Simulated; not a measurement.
**Two states of CoCl₂**

```
Co Cl
1.0
     5.81478    0.00000    0.00000
     0.00000    5.81478    0.00000
     0.00000    0.00000    3.82235
Co Cl
2 4
Direct
  0.00000 0.00000 0.00000
  0.50000 0.50000 0.50000
  0.30400 0.30400 0.00000
  0.69600 0.69600 0.00000
  0.80400 0.19600 0.50000
  0.19600 0.80400 0.50000
```

Single point with PBE, with U_eff = 4.83 eV on Co d (all-electron-ortho-atomic projectors). Cutoff 420 eV, PAW datasets, 4×4×6 Γ-centred k mesh, fermi-dirac filling (width 0.1 eV).

State A: Co1 up, Co2 up (collinear spin). State B: Co1 up, Co2 down (collinear spin).

Task: Compare the two self-consistent states.

Result: State B is lower by 7.9 meV an atom at zero smearing.

```csv
state,free energy (meV/atom),largest moment in a small sphere (μB),net moment (μB/cell),gap on mesh (eV),pressure (GPa),largest force (eV/Å)
A,7.9,2.71,6.00,2.64,-0.7,0.11
B,0.0,2.69,0.00,2.90,-1.0,0.11
```

Origin: a known structure type with other elements, at an estimated volume, so it need not be a known compound. Caveats: gaps of Fe, Co and Ni magnets come out low on these datasets.

Time and hardware: of two timed runs behind this (inputs of 6 atoms), the shorter took 50 s of wall time and the longer 79 s, on one thread (processor not recorded). The program was a development build.
